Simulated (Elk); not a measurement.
Input of an Elk 11.2.3 (patched build) run:

File elk.in:

```
tasks
  0
  33
  43
  53

xctype
  20

rgkmax
  10.0

gmaxvr
  20.0

lmaxapw
  10

lmaxo
  8

nrmtscf
  1.5

nxlo
  2

lorbcnd
  .true.

nempty
  8

epspot
  1e-06

epsengy
  1e-05

maxscl
  120

stype
  3

swidth
  0.001837466

tforce
  .true.

plot3d
  0 0 0
  1 0 0
  0 1 0
  0 0 1
  15 15 14

tshift
  .false.

sppath
  './'

avec
  5.35987765830 0.00000000000 0.00000000000
  -2.67993881970 4.64179021581 0.00000000000
  0.00000000000 0.00000000000 5.23097503628

atoms
  2
  'Cu.in'
  1
  0.0000000000 0.0000000000 0.0000000000   0.000 0.000 0.000
  'O.in'
  1
  0.6666666667 0.3333333333 0.5000000000   0.000 0.000 0.000

ngridk
  11 11 10
```

Contents of Cu.in:

```
 'Cu'                                       : spsymb
 'copper'                                   : spname
  -29.0000                                  : spzn
   115837.2717                              : spmass
  0.371391E-06    2.1600    42.9740    500    : rminsp, rmt, rmaxsp, nrmt
  10                                        : nstsp
   1   0   1   2.00000  T                   : nsp, lsp, ksp, occsp, spcore
   2   0   1   2.00000  T
   2   1   1   2.00000  T
   2   1   2   4.00000  T
   3   0   1   2.00000  T
   3   1   1   2.00000  F
   3   1   2   4.00000  F
   3   2   2   4.00000  F
   3   2   3   6.00000  F
   4   0   1   1.00000  F
   1                                        : apword
    0.1500   0  F                           : apwe0, apwdm, apwve
   0                                        : nlx
   5                                        : nlorb
   0   2                                    : lorbl, lorbord
    0.1500   0  F                           : lorbe0, lorbdm, lorbve
    0.1500   1  F
   1   2                                    : lorbl, lorbord
    0.1500   0  F                           : lorbe0, lorbdm, lorbve
    0.1500   1  F
   2   2                                    : lorbl, lorbord
    0.1500   0  F                           : lorbe0, lorbdm, lorbve
    0.1500   1  F
   1   2                                    : lorbl, lorbord
    0.1500   0  F                           : lorbe0, lorbdm, lorbve
   -2.6152   0  T
   2   2                                    : lorbl, lorbord
    0.1500   0  F                           : lorbe0, lorbdm, lorbve
   -0.1918   0  T
```

O.in

```
 'O'                                        : spsymb
 'oxygen'                                   : spname
  -8.00000                                  : spzn
   29165.12205                              : spmass
  0.707107E-06    1.6200    30.4661    300    : rminsp, rmt, rmaxsp, nrmt
   4                                        : nstsp
   1   0   1   2.00000  T                   : nsp, lsp, ksp, occsp, spcore
   2   0   1   2.00000  F
   2   1   1   2.00000  F
   2   1   2   2.00000  F
   1                                        : apword
    0.1500   0  F                           : apwe0, apwdm, apwve
   0                                        : nlx
   3                                        : nlorb
   0   2                                    : lorbl, lorbord
    0.1500   0  F                           : lorbe0, lorbdm, lorbve
    0.1500   1  F
   1   2                                    : lorbl, lorbord
    0.1500   0  F                           : lorbe0, lorbdm, lorbve
    0.1500   1  F
   0   2                                    : lorbl, lorbord
    0.1500   0  F                           : lorbe0, lorbdm, lorbve
   -0.8727   0  T
```

Potentials or basis: APW+lo converged.

Launch:

```sh
$ OMP_NUM_THREADS=4 elk
```

(1) Estimate the band gap on the k mesh.

(2) Estimate the density of states at the Fermi level.

Answers

(1) none (metal or under the smearing width).

(2) 3.08 states/eV per cell.

Caveat: with lmaxo under 10 this program's forces and energies of distorted or low-symmetry cells aren't converged; an odd number of electrons without spin polarisation forces a metal; a magnetic or distorted state may lie lower; the run has no spin polarisation; semilocal functionals often make such compounds metallic where correlation or magnetic order opens a gap, which also shifts bond lengths; some core charge leaks from the spheres.

Time and hardware: the PBE single point behind this (2 atoms in its input) took 79 s of wall time on 4 threads of Intel Xeon 6975P-C (Granite Rapids). The host was shared with other jobs, which can slow a run.
